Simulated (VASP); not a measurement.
Here is a VASP 6.6.1 calculation.

File INCAR:

```
PREC     = Accurate       # precision mode
ENCUT    = 600            # plane-wave cutoff, eV
EDIFF    = 1E-6           # SCF threshold, eV
ISMEAR   = 0              # smearing method
SIGMA    = 0.03           # smearing width, eV
LREAL    = False          # projectors in reciprocal space
LASPH    = True           # aspherical terms in the spheres
NELM     = 80             # most SCF steps
ALGO     = Normal         # electronic algorithm
ISIF     = 3              # what is computed and relaxed
LWAVE    = False          # write WAVECAR
LCHARG   = False          # write CHGCAR
GGA      = PS             # functional
IBRION   = 2              # ionic algorithm
NSW      = 90             # ionic steps
EDIFFG   = -0.01          # ionic threshold
```

Contents of KPOINTS:

```
Automatic mesh
0
Gamma
  8 8 8
```

The input POSCAR:

```
BiSe
1.0
    3.4769000000      0.0000000000      0.0000000000
    0.0000000000      3.4769000000      0.0000000000
    0.0000000000      0.0000000000      3.4769000000
Bi Se
1 1
Direct
    0.0000000000      0.0000000000      0.0000000000
    0.5000000000      0.5000000000      0.5000000000
```

Potentials or basis: VASP PAW PBE potentials, release 64 (Bi_d, Se).

Command:

```sh
$ cat potpaw_PBE.64/Bi_d/POTCAR potpaw_PBE.64/Se/POTCAR > POTCAR
$ mpirun -np 1 vasp_std > vasp.out
```

(1) Estimate the relaxed volume.

(2) Predict the space group after relaxing (to 0.05 Å).

(3) Predict the band gap on the k mesh.

(4) Estimate the relaxed cell.

Results:

(1) 24.33 Å³/atom.

(2) Pm-3m (No. 221).

(3) none (metal or under the smearing width).

(4) a = 3.651 Å, b = 3.651 Å, c = 3.651 Å, α = 90.00°, β = 90.00°, γ = 90.00°.

Caveat: the volume moved by over 15 % at a fixed basis, so the end points are rough; the PAW data sets were made with another functional, which shifts forces and pressure a little; spin-orbit coupling is left out, which moves the levels of the heavy elements.

The PBEsol cell relaxation behind this (2 atoms in its input) took 48 s (wall time) on one MPI rank of Intel Xeon Platinum 8488C (Sapphire Rapids). The host was shared with other jobs, which can slow a run.
